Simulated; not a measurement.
Be started on an O site next to O started in the widest void in rutile SnO2, 73 atoms, charge 0

All numbers come from an electronic-structure code (PAW, plane waves, no spin–orbit coupling) at the single k point (¼, ¼, ¼) without its symmetry partners. The atoms were relaxed with PBEsol in a fixed cell; other functionals are single points on those atoms unless said otherwise. The valence top and gap of the host come from its small cell on a dense mesh, with the band extrema sought between the mesh points, lined up by the mean potential, PBEsol gap 0.92 eV, HSE06 gap 2.75 eV, r²SCAN gap 1.68 eV.

Cell: a = 9.538 Å, b = 9.538 Å, c = 9.636 Å, α = 90.00°, β = 90.00°, γ = 90.00°.

Nearest atoms after relaxation, from the placed atom (for vacancies from the middle of the vacant sites): O at 1.61 Å, O at 1.66 Å, Sn at 2.13 Å, Sn at 2.35 Å, Sn at 2.47 Å, O at 2.47 Å, O at 3.16 Å, O at 3.18 Å.

Chemical potentials μ are those of reference phases of the elements at zero temperature by the same functional (the usual solids, diamond for C, grey Sn, and the molecules H2, N2, O2, F2, Cl2, Br2 and S8).

| functional | E(defect) − E(host) − Σ nμ + q·E_VBM (eV) | monopole (eV) | alignment (eV) | formation energy at E_F = VBM (eV) | moment (μB) | wall time, shared host |
| --- | --- | --- | --- | --- | --- | --- |
| PBEsol | 8.24 | 0.00 | 0.00 | 8.24 | 0 (no spin) | 23 s on NVIDIA GB300 (relaxation) |

**Question.** Estimate the formation energy and moment that HSE06 gives on these atoms.

**Answer.** 8.92 eV at E_F = VBM, moment 0 (no spin). r²SCAN gives 9.14 eV.

HSE06 one-electron levels near the gap (the ten most localised at most), from the host's valence top:

```csv
level (eV),spin,filling,atoms sharing it,element of the atom with most weight
-0.28,both,2.00,18.3,O
-0.10,both,2.00,19.7,O
0.00,both,2.00,18.9,O
0.06,both,2.00,5.0,O
1.15,both,2.00,12.3,Be
2.54,both,2.00,11.0,Sn
```

r²SCAN one-electron levels near the gap (the ten most localised at most), from the host's valence top:

| level (eV) | spin | filling | atoms sharing it | element of the atom with most weight |
| --- | --- | --- | --- | --- |
| -0.30 | both | 2.00 | 19.9 | O |
| -0.12 | both | 2.00 | 18.9 | O |
| -0.02 | both | 2.00 | 20.7 | O |
| 0.09 | both | 2.00 | 4.2 | O |
| 0.73 | both | 2.00 | 13.7 | Be |

All elements are taken at their own reference at once; growth conditions shift these energies, within the limits that competing phases set.

One k point and a cell of this size can leave errors of several tenths of an eV in such numbers.
